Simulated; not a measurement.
The computed numbers are results of PBEsol, scalar-relativistic (no spin polarisation) in a plane-wave PAW code at 420 eV, 10×10×10 k-mesh, Gaussian smearing of 0.05 eV. The datasets are the program's generated set soft_2.

The calculation on XH2, where X is one element, gave:

| Quantity | Value |
| --- | --- |
| Space group | Fm-3m (No. 225) at a tolerance of 0.01 Å |
| Conventional cell | a = 5.595 Å, b = 5.595 Å, c = 5.595 Å, α = 90.00°, β = 90.00°, γ = 90.00° |
| Volume | 14.59 Å³/atom |
| Band gap | zero (metallic) |
| Density of states at the Fermi level | 0.32 states/(eV·atom) |
| f electrons (orthogonalised atomic orbitals) | X 0.18 |
| Formation energy from the elements (0 K, uncorrected) | -0.67 eV/atom |
| Bulk modulus (Birch–Murnaghan) | 67 GPa |
| Pressure derivative B0′ | 3.6 |

Sites: X on 4a, H on 8c.

Which element is X?
A. La
B. Ba
C. Cs
D. Pr

A. X is La, so the compound is LaH2.

The start was a prototype's sites filled with these elements; the Crystallography Open Database holds the compound in this structure.

These numbers lack spin–orbit coupling. The cell is a metal with an odd number of electrons, and spin polarisation wasn't tried.

Wall times with 3 atoms in the input, where recorded: PBEsol fixed-volume relaxation (4 runs), 3.2 to 3.7 s each; PBEsol single point, 5.9 s. They ran on 4 threads (processor not recorded). Each time covers all that its run computed. The program was a development build.
